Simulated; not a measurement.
input.yaml

```yaml
crystal:
  lattice:
    - [4.2903044695, 0.0, 0.0]
    - [-2.1451522348, 3.7155126606, 0.0]
    - [0.0, 0.0, 2.3165450737]
  atoms:
    - { symbol: Cr, position: [1.0, 1.0, 0.0], spin: 1.5 }
    - { symbol: Cr, position: [0.3333333333, 0.6666666667, 0.5], spin: 1.5 }
    - { symbol: Cr, position: [0.6666666667, 0.3333333333, 0.5], spin: 1.5 }
hamiltonian:
  xc: pbe
  pseudopotentials:
    kind: paw
    paw:
      Cr: "pseudopotentials/Cr.paw"
basis:
  ecutwfc: 420
  fft_grid_basis: typed
kpoints:
  mp_grid: { grid: [10, 10, 15], shift: [0, 0, 0] }
magnetization:
  spin_polarized: true
scf:
  occupations: { method: fermi_dirac, width: 0.05 }
  lower_state_search: "off"
output:
  stress: true
```

and its output:

```
Engine: dft, x86_64-unknown-linux-gnu
Pseudopotentials: kind: paw
Pseudopotential: Cr, paw, valence charge 14, recommended cutoff 420 eV (normal) 
Functional definition: PBE
  parameter kappa = 0.804
  parameter beta = 0.06672455060314922
  exchange = pbe_x(kappa = kappa, mu = beta*pi^2/3)
  correlation = pbe_c(beta = beta)
Crystal: 3 atoms, lattice volume = 36.927 Å³
Basis set: ecut = 420 eV, 709 PW (Γ)
Bands: 28, of which v1, the nominal top of the filled ones, is band 21 counted from 1 (20 counted from 0)
Symmetry: 24 space group operations
Space group: P6/mmm (ITA 191), of the structure as read, at distance tolerance 3.3e-5 Å
Magnetic group: BNS 191.233 (UNI 1463), of the structure as read, at distance tolerance 3.3e-5 Å
k-points: 112 of 1500
Non-local potential: Cr, projectors of the file, l = 0: 3, l = 1: 2, l = 2: 3, l = 3: 1
PAW form: soft (Blöchl's): semilocal exchange-correlation on the pseudo side does not see the compensation charge
PAW one-centre angular grid: Cr, 590 points (default); XC on 64 Gauss nodes
Initial density: superposition of atomic densities (chi_scale 0.1, normalization cell)
Starting moments: Σ|m| = 4.5 μB on 3 of 3 sites
Initial wavefunctions: pseudopotential atomic-orbital guess
Functional: x = pbe(κ = 0.804, μ = 0.2195149727645171), c = pbe(β = 0.06672455060314922)
SCF iter   1: F=—  HF=-10135.904110 eV  |F-HF|=—  |Δ(HF+E_count)|=         —  Δρ=2.00e-1 (↑2.00e-1 ↓5.45e-2)  dr2=1.59e1  dr2_m=2.96e0  M=1.849 μB ∫|m|=1.851 μB  β_m=0.30  ethr=3.10e-3  ⟨swp⟩=3.2  Hψ=19759  notcnv=0
SCF iter   2: F=—  HF=-10132.951683 eV  |F-HF|=—  |Δ(HF+E_count)|=    2.95e0  Δρ=1.17e-1 (↑1.17e-1 ↓4.00e-2)  dr2=4.49e0  dr2_m=1.43e0  M=1.790 μB ∫|m|=1.795 μB  β_m=0.30  ethr=3.10e-3  ⟨swp⟩=2.0  Hψ=13484  notcnv=0  defer=176
SCF iter   3: F=—  HF=-10132.070376 eV  |F-HF|=—  |Δ(HF+E_count)|=   8.81e-1  Δρ=6.03e-2 (↑5.38e-2 ↓6.03e-2)  dr2=2.09e0  dr2_m=7.25e-1  M=1.704 μB ∫|m|=1.710 μB  β_m=0.30  ethr=3.10e-3  ⟨swp⟩=2.9  Hψ=12848  notcnv=0  defer=170
SCF iter   4: F=—  HF=-10132.082515 eV  |F-HF|=—  |Δ(HF+E_count)|=   1.21e-2  Δρ=4.45e-2 (↑4.03e-2 ↓4.45e-2)  dr2=1.11e0  dr2_m=3.87e-1  M=1.668 μB ∫|m|=1.677 μB  β_m=0.30  ethr=3.10e-3  ⟨swp⟩=2.2  Hψ=9416  notcnv=0  defer=107
SCF iter   5: F=—  HF=-10132.033051 eV  |F-HF|=—  |Δ(HF+E_count)|=   4.95e-2  Δρ=3.50e-2 (↑3.50e-2 ↓2.63e-2)  dr2=5.74e-2  dr2_m=3.11e-1  M=1.462 μB ∫|m|=1.471 μB  β_m=0.30  ethr=2.65e-3  ⟨swp⟩=2.6  Hψ=9726  notcnv=0  defer=107
SCF iter   6: F=—  HF=-10132.058139 eV  |F-HF|=—  |Δ(HF+E_count)|=   2.51e-2  Δρ=2.48e-2 (↑2.27e-2 ↓2.48e-2)  dr2=1.96e-3  dr2_m=1.91e-1  M=1.387 μB ∫|m|=1.395 μB  β_m=0.30  ethr=1.37e-4  ⟨swp⟩=2.6  Hψ=11124  notcnv=0  defer=101
SCF iter   7: F=—  HF=-10132.086889 eV  |F-HF|=—  |Δ(HF+E_count)|=   2.87e-2  Δρ=1.96e-2 (↑1.95e-2 ↓1.96e-2)  dr2=1.82e-4  dr2_m=1.30e-1  M=1.300 μB ∫|m|=1.307 μB  β_m=0.30  ethr=4.66e-6  ⟨swp⟩=2.1  Hψ=13151  notcnv=0  defer=82
...
SCF iter  23: F=—  HF=-10132.147636 eV  |F-HF|=—  |Δ(HF+E_count)|=   3.11e-6  Δρ=4.84e-5 (↑4.84e-5 ↓4.53e-5)  dr2=1.02e-7  dr2_m=7.01e-7  M=0.185 μB ∫|m|=0.208 μB  β_m=0.37  ethr=2.79e-9  ⟨swp⟩=2.0  Hψ=10567  notcnv=0  defer=54
SCF iter  24: F=—  HF=-10132.147639 eV  |F-HF|=—  |Δ(HF+E_count)|=   2.41e-6  Δρ=3.67e-5 (↑3.67e-5 ↓3.24e-5)  dr2=2.98e-8  dr2_m=3.96e-7  M=0.176 μB ∫|m|=0.198 μB  β_m=0.47  ethr=2.38e-10  ⟨swp⟩=5.7  Hψ=25230  notcnv=0
iter 25 did not close the SCF: its close was put off for a magnetic moment that had not settled (scf_convergence_deferred on its scf_iter line)
SCF iter  25: F=-10132.147641 eV  HF=-10132.147641 eV  |F-HF|=2.84e-9  |Δ(HF+E_count)|=   2.19e-6  Δρ=1.77e-5 (↑1.34e-5 ↓1.77e-5)  dr2=5.70e-8  dr2_m=6.45e-8  M=0.166 μB ∫|m|=0.185 μB  β_m=0.61  ethr=7.09e-11  ⟨swp⟩=4.0  Hψ=18918  notcnv=0
iter 26 did not close the SCF: its close was put off for a magnetic moment that had not settled (scf_convergence_deferred on its scf_iter line)
SCF iter  26: F=-10132.147642 eV  HF=-10132.147642 eV  |F-HF|=3.86e-8  |Δ(HF+E_count)|=   1.28e-6  Δρ=1.06e-5 (↑1.06e-5 ↓4.23e-6)  dr2=4.67e-8  dr2_m=1.27e-8  M=0.151 μB ∫|m|=0.168 μB  β_m=0.58  ethr=7.09e-11  ⟨swp⟩=1.6  Hψ=21459  notcnv=0
iter 27 did not close the SCF: its close was put off for a magnetic moment that had not settled (scf_convergence_deferred on its scf_iter line)
SCF iter  27: F=-10132.147642 eV  HF=-10132.147642 eV  |F-HF|=2.09e-10  |Δ(HF+E_count)|=   6.96e-8  Δρ=3.30e-6 (↑2.57e-6 ↓3.30e-6)  dr2=2.85e-9  dr2_m=2.37e-9  M=0.148 μB ∫|m|=0.164 μB  β_m=0.76  ethr=7.09e-11  ⟨swp⟩=2.0  Hψ=20219  notcnv=0
SCF iter  28: F=—  HF=-10132.147642 eV  |F-HF|=—  |Δ(HF+E_count)|=   7.20e-9  Δρ=8.96e-6 (↑6.55e-6 ↓8.96e-6)  dr2=1.35e-7  dr2_m=1.23e-9  M=0.143 μB ∫|m|=0.159 μB  β_m=0.76  ethr=6.78e-12  ⟨swp⟩=3.0  Hψ=13274  notcnv=0
iter 29 did not close the SCF: its close was put off for a magnetic moment that had not settled (scf_convergence_deferred on its scf_iter line)
SCF iter  29: F=-10132.147642 eV  HF=-10132.147642 eV  |F-HF|=2.58e-8  |Δ(HF+E_count)|=   1.20e-9  Δρ=4.17e-6 (↑4.17e-6 ↓3.22e-6)  dr2=2.71e-8  dr2_m=7.91e-10  M=0.143 μB ∫|m|=0.159 μB  β_m=0.59  ethr=6.78e-12  ⟨swp⟩=1.0  Hψ=16637  notcnv=0
iter 30 did not close the SCF: its close was put off for a magnetic moment that had not settled (scf_convergence_deferred on its scf_iter line)
SCF iter  30: F=-10132.147642 eV  HF=-10132.147642 eV  |F-HF|=2.44e-9  |Δ(HF+E_count)|=   9.61e-9  Δρ=1.53e-6 (↑1.53e-6 ↓1.08e-6)  dr2=2.61e-9  dr2_m=2.02e-10  M=0.144 μB ∫|m|=0.160 μB  β_m=0.69  ethr=6.78e-12  ⟨swp⟩=1.0  Hψ=18562  notcnv=0
SCF iter  31: F=-10132.147642 eV  HF=-10132.147642 eV  |F-HF|=1.82e-11  |Δ(HF+E_count)|=   3.07e-9  Δρ=1.39e-7 (↑1.39e-7 ↓5.71e-8)  dr2=1.56e-11  dr2_m=1.64e-12  M=0.145 μB ∫|m|=0.161 μB  ethr=6.20e-12  ⟨swp⟩=1.0  Hψ=18459  notcnv=0
SCF 1 converged in 31 iterations: F = -10132.147642 eV  dr2 = 1.56e-11
SCF converged after 31 iterations
Magnetization: 0.1453 μB (21.0727 up, 20.9273 down)
Absolute magnetization: 0.1625 μB (∫|ρ↑−ρ↓|, with the PAW one-centre terms)
Spin contamination: 0.0039 ħ² per cell (⟨S²⟩ above its minimum at these occupations)
Per-site moments (μB) at R_I (Å): [(-0.003755800959751511, 0.95557484290125), (0.06643584247236949, 0.95557484290125), (0.06643584247236965, 0.95557484290125)]
Free energy (F): -10132.147642 eV
Harris-Foulkes:  -10132.147642 eV  (|F-HF|=1.82e-11)
Internal energy: -10132.099369 eV  (E = F + TS)
E sigma→0 (E₀):  -10132.123506 eV
Entropy (-TS):   -0.048273 eV (-16.091 meV/atom)
Fermi energy:    17.979874 eV
--- Per-component energies (eV) ---
  E_band       = -485.109792
  E_kinetic    = 1028.265801
  E_local      = -3732.215169  (includes V_loc(G=0)·N_el)
  E_nonlocal   = 237.231893
  E_hartree    = 1617.736190
  E_xc         = -418.827901
  E_vxc        = -534.261876  (∫ρ·V_xc dr)
  E_paw        = -3585.548172  (= ΣΔE_a)
  E_vpaw       = -719.604071  (= ΣTr[D̂ρ^β])
  E_aug_tail   = 0.001273  (compensation charges beyond the density's cutoff)
  E_ewald      = -5278.743284
  E_smearing   = -0.048273  (= −TS)
  E_closure    = 0.000000  (closes the sum)
  Σ components = -10132.147642   (vs F -10132.147642, Δ=0.00e0)
--- Stress (GPa, compression-positive) ---
       -8.495886      -0.000000       0.000000
       -0.000000      -8.495886       0.000000
        0.000000       0.000000      -8.144934
  P = ⅓ Tr σ = -8.3789 GPa (-83.789 kbar)
```

Command:

```sh
dft run input.yaml --threads 1 --pin off --max-ram 3584MiB --backend cpu --events-out ev --progress --plain --runs-dir out
```

On 1 thread of Intel(R) Xeon(R) Platinum 8259CL CPU @ 2.50GHz (Skylake/Cascade Lake) (shared host) this took about 56 s of wall time and 56 s of CPU time.
